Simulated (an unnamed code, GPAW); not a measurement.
# Cutoff, mesh and smearing for 1T-TaSe2 under 1T-TiSe2, AA'

Aim: the settings at which the work function of 1T-TaSe2 under 1T-TiSe2, AA' stops moving.

Main program and level: GPAW 26.7.0 and the unnamed code; unnamed-code plane waves; layer without images along its normal, relaxation of atoms and in-plane cell, with D3(BJ) dispersion, in the first sound run; inputs show where later runs differ.

**1. The structure**

The cell holds 6 atoms: 4 Se, 1 Ta and 1 Ti. Cell: a = 3.505 Å, b = 3.505 Å, c = 28.273 Å, α = 90.0°, β = 90.0°, γ = 120.0°. Regions: layer 1: 1T-TaSe2, 3 atoms (2 Se and 1 Ta); layer 2: 1T-TiSe2, 3 atoms (2 Se and 1 Ti). Vacuum lies along c.

**2. Relaxing the atoms**

The atoms are relaxed first, since the surface dipole, and with it the work function, follows the positions of the outer layers.

input.yaml reads:

```yaml
crystal:
  lattice:
    - [3.505, 0.0, 0.0]
    - [-1.7525, 3.0354190403, 0.0]
    - [0.0, 0.0, 28.2726247683]
  atoms:
    - { symbol: Se, position: [0.6666666667, 0.3333333333, 0.3183291284] }
    - { symbol: Ta, position: [0.0, 0.0, 0.3849604937] }
    - { symbol: Se, position: [0.3333333333, 0.6666666667, 0.451591859] }
    - { symbol: Se, position: [0.6666666667, 0.3333333333, 0.5612385588] }
    - { symbol: Ti, position: [0.3333333333, 0.6666666667, 0.6214547152] }
    - { symbol: Se, position: [0.0, 0.0, 0.6816708716] }
  periodic: [true, true, false]
kpoints:
  mp_grid: { grid: [9, 9, 1] }
hamiltonian:
  xc: pbe
  dispersion: d3bj
scf:
  occupations: { method: fermi_dirac, width: 0.05 }
relax:
  f_tol: 0.01
  max_steps: 90
  cell: {}
```

On the command line:

```
dft run input.yaml --threads 2 --pin off --max-ram 4096MiB --backend cpu --events-out ev --progress --plain --runs-dir out
```

Numbers of over 12 decimals in the logs are rounded to 6 here.

Output:

```text
Warning: crystal.periodic: the lattice vector that does not repeat stood 0.000° off the slab's normal, 28.273 Å along it as the deck builds it. The run solves the slab on a vector along the normal, 44.345 Å long, with every atom where it was (on the deck's vector they left 18.00 Å outside them, and the widest stretch free of ions among them is 3.10 Å). A fractional position that the run reports is one of the run's ce [...]
crystal.periodic: the lattice vector that does not repeat stood 0.000° off the slab's normal, 28.273 Å along it as the deck builds it. The run solves the slab on a vector along the normal, 44.345 Å long, with every atom where it was (on the deck's vector they left 18.00 Å outside them, and the widest stretch free of ions among them is 3.10 Å). A fractional position that the run reports is one of the run's cell, which [...]
Engine: dft, x86_64-unknown-linux-gnu
Pseudopotentials: kind: paw
Pseudopotential: Se, paw, valence charge 16, recommended cutoff 420 eV (normal), Se.paw
Pseudopotential: Ta, paw, valence charge 13, recommended cutoff 420 eV (normal), Ta.paw
Pseudopotential: Ti, paw, valence charge 12, recommended cutoff 420 eV (normal), Ti.paw
Functional definition: PBE
  parameter kappa = 0.804
  parameter beta = 0.066725
  exchange = pbe_x(kappa = kappa, mu = beta*pi^2/3)
  correlation = pbe_c(beta = beta)
Crystal: 6 atoms, lattice volume = 471.795 Å³
Basis set: ecut = 420 eV, 9179 PW (Γ), exchange–correlation on 48×48×600 points (8 copies of the dense FFT grid, shifted against one another)
Bands: 54, of which v1, the nominal top of the filled ones, is band 45 counted from 1 (44 counted from 0)
Symmetry: 6 space group operations
Space group: P3m1 (ITA 156), of the structure as read, at distance tolerance 7.8e-5 Å
k-points: 12 of 81 (time reversal used)
Non-local potential: Se, projectors of the file, l = 0: 2, l = 1: 2, l = 2: 3, l = 3: 1
Non-local potential: Ta, projectors of the file, l = 0: 3, l = 1: 2, l = 2: 2, l = 3: 1
Non-local potential: Ti, projectors of the file, l = 0: 3, l = 1: 2, l = 2: 3, l = 3: 1
PAW form: soft (Blöchl's): semilocal exchange-correlation on the pseudo side does not see the compensation charge
PAW one-centre angular grid: Se, 590 points (default); XC on 64 Gauss nodes
PAW one-centre angular grid: Ta, 590 points (default); XC on 64 Gauss nodes
PAW one-centre angular grid: Ti, 590 points (default); XC on 64 Gauss nodes
Initial density: superposition of atomic densities (neutral atoms: chi_scale 0, normalization atom), corrected by the library's trained network
Initial wavefunctions: pseudopotential atomic-orbital guess
Functional: x = pbe(κ = 0.804, μ = 0.219515), c = pbe(β = 0.066725)
SCF iter   1: F=—  HF=-34315.266146 eV  |F-HF|=—  |Δ(HF+E_count)|=         —  Δρ=3.03e-3  dr2=7.58e-1  ethr=1.77e-3  ⟨swp⟩=11.1  Hψ=3181  notcnv=0  defer=5
preconditioner: auto → LDOS  [metal: Δε(μ)=0.091 eV  Ē_g=7.084 eV  σ=0.050 eV  W_gap=0.42  n_scr=28 (ndim 8)  ℏωp=9.8 eV  f_vac=0.690  D(μ)=3.68/eV (n_scr^D=16)  β→1.0]
SCF iter   2: F=—  HF=-34315.250587 eV  |F-HF|=—  |Δ(HF+E_count)|=   1.56e-2  Δρ=1.21e-3  dr2=1.83e-2  ethr=8.51e-4  ⟨swp⟩=2.0  Hψ=981  notcnv=0  defer=14
SCF iter   3: F=—  HF=-34315.247399 eV  |F-HF|=—  |Δ(HF+E_count)|=   3.19e-3  Δρ=5.69e-4  dr2=1.01e-2  ethr=2.05e-5  ⟨swp⟩=3.0  Hψ=1219  notcnv=0  defer=14
SCF iter   4: F=—  HF=-34315.247148 eV  |F-HF|=—  |Δ(HF+E_count)|=   2.51e-4  Δρ=1.79e-4  dr2=1.27e-3  ethr=1.13e-5  ⟨swp⟩=1.2  Hψ=658  notcnv=0  defer=14
SCF iter   5: F=—  HF=-34315.247130 eV  |F-HF|=—  |Δ(HF+E_count)|=   1.75e-5  Δρ=3.30e-5  dr2=2.08e-5  ethr=1.43e-6  ⟨swp⟩=2.2  Hψ=802  notcnv=0  defer=14
SCF iter   6: F=—  HF=-34315.247151 eV  |F-HF|=—  |Δ(HF+E_count)|=   2.05e-5  Δρ=1.03e-5  dr2=5.99e-7  ethr=2.34e-8  ⟨swp⟩=3.2  Hψ=1160  notcnv=0  defer=14
SCF iter   7: F=—  HF=-34315.247151 eV  |F-HF|=—  |Δ(HF+E_count)|=   5.36e-7  Δρ=3.61e-6  dr2=1.14e-7  ethr=1.12e-10  ⟨swp⟩=7.4  Hψ=3029  notcnv=0
SCF iter   8: F=-34315.247151 eV  HF=-34315.247151 eV  |F-HF|=4.09e-9  |Δ(HF+E_count)|=   1.34e-7  Δρ=1.03e-6  dr2=1.46e-8  ethr=1.12e-10  ⟨swp⟩=5.0  Hψ=2304  notcnv=0
SCF 1 converged in 8 iterations: F = -34315.247151 eV  dr2 = 1.46e-8
  greatest PAW one-centre occupation: 1.000 electrons in one spin orbital (limit 2), on the Se atom at site 2 (counted from 0), in its partial waves of l = 2
relax step   1: F+E_penalty+E_count = -34315.24715144 eV  Δ(F+E_penalty+E_count) = +0.000e0 eV  max|allowed force component| = 2.493e0 eV/Å  Δτ_max = 0.0000 Å  P = -10.438 N/m  Ω = 471.795 Å³  fix = [c, alpha, beta]  reactions: c -0.000 N/m  (8 SCF iters, dr2 threshold 1.00e-7 eV, accepted)
Crystal: 6 atoms, lattice volume = 464.601 Å³
Basis set: ecut = 420 eV, 9059 PW (Γ), exchange–correlation on 48×48×600 points (8 copies of the dense FFT grid, shifted against one another)
Initial density: handed on by an earlier stage of this run
Initial wavefunctions: those handed on with the density
iter 1 solved again at ethr=6.98e-4 eV; its pass at ethr=3.10e-3 eV (dr2=6.21e-1 eV) is discarded
SCF iter   1: F=—  HF=-34316.137538 eV  |F-HF|=—  |Δ(HF+E_count)|=         —  Δρ=5.82e-3  dr2=6.24e-1  ethr=6.98e-4  ⟨swp⟩=1.9  Hψ=3314  notcnv=0
preconditioner: auto → LDOS  [insulator: Δε(μ)=0.116 eV  Ē_g=7.492 eV  σ=0.050 eV  W_gap=0.51  n_scr=28 (ndim 8)  ℏωp=9.9 eV  f_vac=0.698  D(μ)=3.79/eV (n_scr^D=16)  ε∞_Penn≈2.7  β→1.0]
SCF iter   2: F=—  HF=-34316.093529 eV  |F-HF|=—  |Δ(HF+E_count)|=   4.40e-2  Δρ=3.22e-3  dr2=1.44e-1  ethr=6.98e-4  ⟨swp⟩=3.2  Hψ=1110  notcnv=0
SCF iter   3: F=—  HF=-34316.081315 eV  |F-HF|=—  |Δ(HF+E_count)|=   1.22e-2  Δρ=1.11e-3  dr2=2.37e-2  ethr=1.62e-4  ⟨swp⟩=2.9  Hψ=1127  notcnv=0  defer=4
SCF iter   4: F=—  HF=-34316.078674 eV  |F-HF|=—  |Δ(HF+E_count)|=   2.64e-3  Δρ=2.85e-4  dr2=1.03e-3  ethr=2.66e-5  ⟨swp⟩=3.0  Hψ=1065  notcnv=0  defer=7
SCF iter   5: F=—  HF=-34316.078585 eV  |F-HF|=—  |Δ(HF+E_count)|=   8.90e-5  Δρ=1.43e-4  dr2=4.38e-4  ethr=1.16e-6  ⟨swp⟩=3.3  Hψ=1020  notcnv=0  defer=7
SCF iter   6: F=—  HF=-34316.078578 eV  |F-HF|=—  |Δ(HF+E_count)|=   6.84e-6  Δρ=8.83e-5  dr2=6.62e-5  ethr=4.92e-7  ⟨swp⟩=3.0  Hψ=956  notcnv=0  defer=7
SCF iter   7: F=—  HF=-34316.078574 eV  |F-HF|=—  |Δ(HF+E_count)|=   4.08e-6  Δρ=1.47e-5  dr2=3.46e-6  ethr=7.44e-8  ⟨swp⟩=3.0  Hψ=1016  notcnv=0  defer=7
SCF iter   8: F=-34316.078575 eV  HF=-34316.078575 eV  |F-HF|=1.56e-7  |Δ(HF+E_count)|=   5.01e-7  Δρ=3.52e-6  dr2=1.92e-7  ethr=6.74e-10  ⟨swp⟩=7.3  Hψ=2854  notcnv=0
SCF 2 converged in 8 iterations: F = -34316.078575 eV  dr2 = 1.92e-7
[...]
SCF iter   1: F=—  HF=-34316.182300 eV  |F-HF|=—  |Δ(HF+E_count)|=         —  Δρ=7.77e-3  dr2=3.12e-1  ethr=3.46e-4  ⟨swp⟩=2.4  Hψ=3599  notcnv=0
preconditioner: auto → LDOS  [metal: Δε(μ)=0.102 eV  Ē_g=7.754 eV  σ=0.050 eV  W_gap=0.46  n_scr=28 (ndim 8)  ℏωp=10.0 eV  f_vac=0.707  D(μ)=3.49/eV (n_scr^D=16)  β→1.0]
SCF iter   2: F=—  HF=-34316.167109 eV  |F-HF|=—  |Δ(HF+E_count)|=   1.52e-2  Δρ=2.72e-3  dr2=7.52e-2  ethr=3.46e-4  ⟨swp⟩=3.1  Hψ=1183  notcnv=0
SCF iter   3: F=—  HF=-34316.155107 eV  |F-HF|=—  |Δ(HF+E_count)|=   1.20e-2  Δρ=9.48e-4  dr2=1.42e-2  ethr=8.45e-5  ⟨swp⟩=3.1  Hψ=1247  notcnv=0  defer=4
SCF iter   4: F=—  HF=-34316.152855 eV  |F-HF|=—  |Δ(HF+E_count)|=   2.25e-3  Δρ=2.47e-4  dr2=4.37e-4  ethr=1.60e-5  ⟨swp⟩=3.2  Hψ=1121  notcnv=0  defer=4
SCF iter   5: F=—  HF=-34316.152714 eV  |F-HF|=—  |Δ(HF+E_count)|=   1.41e-4  Δρ=6.28e-5  dr2=9.22e-5  ethr=4.91e-7  ⟨swp⟩=3.8  Hψ=1206  notcnv=0  defer=4
SCF iter   6: F=—  HF=-34316.152707 eV  |F-HF|=—  |Δ(HF+E_count)|=   7.20e-6  Δρ=2.08e-5  dr2=8.26e-6  ethr=1.04e-7  ⟨swp⟩=2.9  Hψ=994  notcnv=0  defer=4
SCF iter   7: F=-34316.152707 eV  HF=-34316.152707 eV  |F-HF|=2.24e-7  |Δ(HF+E_count)|=   3.74e-7  Δρ=7.94e-6  dr2=4.25e-7  ethr=6.74e-10  ⟨swp⟩=6.0  Hψ=3433  notcnv=0
SCF 3 converged in 7 iterations: F = -34316.152707 eV  dr2 = 4.25e-7
relax step   3: F+E_penalty+E_count = -34316.15270714 eV  Δ(F+E_penalty+E_count) = -7.413e-2 eV  max|allowed force component| = 1.775e-1 eV/Å  Δτ_max = 0.1936 Å  P = +0.724 N/m  Ω = 457.982 Å³  energy of the carried Pulay correction = +3.919e-4 eV  fix = [c, alpha, beta]  reactions: c +0.000 N/m  (7 SCF iters, dr2 threshold 6.00e-7 eV, accepted)
[...]
relax step   4: F+E_penalty+E_count = -34316.15994639 eV  Δ(F+E_penalty+E_count) = -7.239e-3 eV  max|allowed force component| = 1.849e-1 eV/Å  Δτ_max = 0.1944 Å  P = +0.103 N/m  Ω = 459.654 Å³  energy of the carried Pulay correction = +3.439e-4 eV  fix = [c, alpha, beta]  reactions: c +0.000 N/m  (8 SCF iters, dr2 threshold 6.00e-7 eV, accepted)
[...]
relax step   5: F+E_penalty+E_count = -34316.16784821 eV  Δ(F+E_penalty+E_count) = -7.902e-3 eV  max|allowed force component| = 4.301e-2 eV/Å  Δτ_max = 0.1015 Å  P = -0.113 N/m  Ω = 461.375 Å³  energy of the carried Pulay correction = +2.946e-4 eV  fix = [c, alpha, beta]  reactions: c -0.000 N/m  (7 SCF iters, dr2 threshold 6.00e-7 eV, accepted)
[...]
relax step   6: F+E_penalty+E_count = -34316.16890517 eV  Δ(F+E_penalty+E_count) = -1.057e-3 eV  max|allowed force component| = 1.061e-2 eV/Å  Δτ_max = 0.0265 Å  P = -0.006 N/m  Ω = 460.724 Å³  energy of the carried Pulay correction = +3.132e-4 eV  fix = [c, alpha, beta]  reactions: c -0.000 N/m  (7 SCF iters, dr2 threshold 1.16e-7 eV, accepted)
[...]
relax step   7: F+E_penalty+E_count = -34316.16892581 eV  Δ(F+E_penalty+E_count) = -2.064e-5 eV  max|allowed force component| = 1.743e-3 eV/Å  Δτ_max = 0.0046 Å  P = -0.001 N/m  Ω = 460.896 Å³  energy of the carried Pulay correction = +3.083e-4 eV  fix = [c, alpha, beta]  reactions: c -0.000 N/m  (6 SCF iters, dr2 threshold 7.04e-9 eV, accepted)
Initial wavefunctions: pseudopotential atomic-orbital guess (no wavefunctions were taken with the density)
iter 1 solved again at ethr=1.08e-6 eV; its pass at ethr=3.10e-3 eV (dr2=9.63e-4 eV) is discarded
SCF iter   1: F=—  HF=-34316.168540 eV  |F-HF|=—  |Δ(HF+E_count)|=         —  Δρ=1.24e-5  dr2=1.36e-7  ethr=1.08e-6  ⟨swp⟩=6.0  Hψ=5572  notcnv=0
eigensolver tolerance schedule: the retry pair's looser diagonalisation over-reported the residual by 7079.88 of it (diagonalisation noise at an unbounded share of the residual, at the tolerance the schedule requests for it); recorded, not acted on — ethr = c·dr2/N_el stays at c = 1.0e-1
preconditioner: auto → LDOS  [metal: Δε(μ)=0.059 eV  Ē_g=7.762 eV  σ=0.050 eV  W_gap=0.28  n_scr=28 (ndim 8)  ℏωp=9.9 eV  f_vac=0.711  D(μ)=3.16/eV (n_scr^D=14)  β→1.0]
SCF iter   2: F=—  HF=-34316.168562 eV  |F-HF|=—  |Δ(HF+E_count)|=   2.21e-5  Δρ=4.73e-6  dr2=1.99e-7  ethr=1.53e-10  ⟨swp⟩=5.8  Hψ=2202  notcnv=0
SCF iter   3: F=—  HF=-34316.168562 eV  |F-HF|=—  |Δ(HF+E_count)|=   8.19e-8  Δρ=1.44e-6  dr2=9.79e-9  ethr=1.53e-10  ⟨swp⟩=3.0  Hψ=1302  notcnv=0
SCF iter   4: F=—  HF=-34316.168562 eV  |F-HF|=—  |Δ(HF+E_count)|=   6.00e-9  Δρ=3.59e-7  dr2=1.32e-9  ethr=1.10e-11  ⟨swp⟩=3.7  Hψ=1243  notcnv=0
SCF iter   5: F=—  HF=-34316.168562 eV  |F-HF|=—  |Δ(HF+E_count)|=   2.71e-9  Δρ=1.09e-7  dr2=1.68e-10  ethr=1.49e-12  ⟨swp⟩=3.1  Hψ=1244  notcnv=0
SCF iter   6: F=-34316.168562 eV  HF=-34316.168562 eV  |F-HF|=5.82e-10  |Δ(HF+E_count)|=  3.78e-10  Δρ=2.77e-8  dr2=3.96e-12  ethr=1.00e-12  ⟨swp⟩=9.5  Hψ=4353  notcnv=0
SCF 8 converged in 6 iterations: F = -34316.168562 eV  dr2 = 3.96e-12
relax step   8: F+E_penalty+E_count = -34316.16856208 eV  Δ(F+E_penalty+E_count) = +3.637e-4 eV  max|allowed force component| = 1.770e-3 eV/Å  Δτ_max = 0.0000 Å  P = +0.002 N/m  Ω = 460.896 Å³  fix = [c, alpha, beta]  reactions: c +0.000 N/m  stress off target by 2.44e-3 N/m on what of the cell is left free  SCF on the basis re-selected at this cell (its energy is not comparable with the rows above)  (6 SCF iters)
basis re-selected at this cell: Δ(F+E_penalty+E_count) = +3.637e-4 eV, ΔP = +0.003 N/m vs the last step (what re-selecting the basis moved, of the pressure what is left beyond the Pulay correction that the steps carried, after the strain that the cell walked since its last selection, with what the two solves' SCF thresholds leave and, on support functions, any second-order correction that the steps lacked; it is no m [...]
SCF converged after 6 iterations
Free energy (F): -34316.168562 eV
Harris-Foulkes:  -34316.168562 eV  (|F-HF|=5.82e-10)
Internal energy: -34316.142407 eV  (E = F + TS)
E sigma→0 (E₀):  -34316.155484 eV
Entropy (-TS):   -0.026156 eV (-4.359 meV/atom)
Fermi energy:    -4.999673 eV
--- Per-component energies (eV) ---
  E_band       = -3190.296819
  E_kinetic    = 1113.944121
  E_local      = -506684.116673  (includes V_loc(G=0)·N_el)
  E_nonlocal   = -2362.389944
  E_hartree    = 252434.773149
  E_xc         = -734.933674
  E_vxc        = -721.563248  (∫ρ·V_xc dr)
  E_paw        = -17087.961618  (= ΣΔE_a)
  E_vpaw       = 594.284816  (= ΣTr[D̂ρ^β])
  E_aug_tail   = -0.002079  (compensation charges beyond the density's cutoff)
  E_ewald      = 239006.801713
  E_disp       = -2.257400  (pairwise vdW)
  E_smearing   = -0.026156  (= −TS)
  E_closure    = -0.000000  (closes the sum)
  Σ components = -34316.168562   (vs F -34316.168562, Δ=0.00e0)
--- Forces (eV/Å), atoms counted from 1 ---
  atom   1  Se     0.00000000    -0.00000000    -0.00006828
  atom   2  Ta    -0.00000000     0.00000000     0.00025263
  atom   3  Se     0.00000000     0.00000000     0.00064261
  atom   4  Se    -0.00000000     0.00000000    -0.00177053
  atom   5  Ti     0.00000000    -0.00000000     0.00013254
  atom   6  Se     0.00000000    -0.00000000     0.00081074
  max |Σ_I F_I| component: 2.92e-7 eV/Å
--- 2D stress c σ (N/m, compression-positive) ---
        0.002439       0.000000      -0.000000
        0.000000       0.002439      -0.000000
       -0.000000      -0.000000       0.000000
  P = ½ c Tr σ = 0.0024 N/m
--- Relaxed structure (7 steps of the walk, 7 accepted, 1 SCFs on fresh bases) ---
  F+E_penalty+E_count = -34316.16856208 eV   max|allowed force component| = 1.770e-3 eV/Å   (the final SCF, on the basis selected at the relaxed cell)
  cell:  # Å, volume = 460.8959 Å³
    - [3.464277, -3.014128615533669e-18, 0]
    - [-1.732138, 3.000152, 0]
    - [0, 0, 44.345250]
  atoms:
    - { symbol: Se, position: [0.666667, 0.333333, 0.214257] }
    - { symbol: Ta, position: [-6.06818475045901e-18, 0, 0.251914] }
    - { symbol: Se, position: [0.333333, 0.666667, 0.289202] }
    - { symbol: Se, position: [0.666667, 0.333333, 0.354475] }
    - { symbol: Ti, position: [0.333333, 0.666667, 0.389936] }
    - { symbol: Se, position: [8.846234562700994e-18, 0, 0.425157] }
```

It took 85 s on 2 threads of Intel Xeon 6975P-C (Granite Rapids), shared host; peak memory 0.89 GiB; 2.7 min of CPU time.

Relaxation path:

| step | energy less that of the first step (eV) | largest force component (eV/Å) | volume (Å³) |
| --- | --- | --- | --- |
| 1 | 0.0000 | 2.4932 | 471.80 |
| 2 | -0.8314 | 0.4579 | 464.60 |
| 3 | -0.9056 | 0.1775 | 457.98 |
| 4 | -0.9128 | 0.1848 | 459.65 |
| 5 | -0.9207 | 0.0430 | 461.37 |
| 6 | -0.9218 | 0.0106 | 460.72 |
| 7 | -0.9218 | 0.0017 | 460.90 |
| 8* | -0.9214 | 0.0018 | 460.90 |

Relaxation steps marked * repeat the geometry before them on a plane-wave basis chosen anew for their cell, so energy and pressure can jump there.

Forces are held to the 6 operations that the run works with; a distortion that breaks them can't arise in this run.

| cell as run | before | after | change |
| --- | --- | --- | --- |
| a (Å) | 3.505 | 3.464 | -1.2 % |
| b (Å) | 3.505 | 3.464 | -1.2 % |

The atoms that moved most (Å, along periodic axes as changes of fractional coordinates times the final cell, across vacuum about the mean position):

| atom | dx | dy | dz | length |
| --- | --- | --- | --- | --- |
| Se1 | 0.000 | 0.000 | 0.501 | 0.501 |
| Se6 | 0.000 | 0.000 | -0.419 | 0.419 |
| Ta2 | 0.000 | 0.000 | 0.287 | 0.287 |
| Ti5 | 0.000 | 0.000 | -0.278 | 0.278 |
| Se4 | 0.000 | 0.000 | -0.148 | 0.148 |
| Se3 | 0.000 | 0.000 | 0.057 | 0.057 |

The relaxed structure:

```xyz
6
Lattice="3.4643 0.0000 0.0000 -1.7321 3.0002 0.0000 0.0000 0.0000 44.3452" Properties=species:S:1:pos:R:3
Se    1.7321    1.0001    9.5013
Ta    0.0000    0.0000   11.1712
Se    0.0000    2.0001   12.8247
Se    1.7321    1.0001   15.7193
Ti    0.0000    2.0001   17.2918
Se    0.0000    0.0000   18.8537
```

This step gave:

| Item | Value |
| --- | --- |
| free energy | -34316.1686 eV |
| smearing term TS | 0.02616 eV |
| symmetry operations | 6 |

The relaxation lowered the energy of the cell by 0.921 eV.

[end of part 1 of 3]

[Logs are printed without paths, hosts, clocks, repeated set-up lines and the standing remarks that a program may print on its own settings, such as how far it seeks lower states.]

[Hosts, paths, dates, database ids (printed as entryN), source tags and the programs' standing remarks are cut or masked in the printed files.]
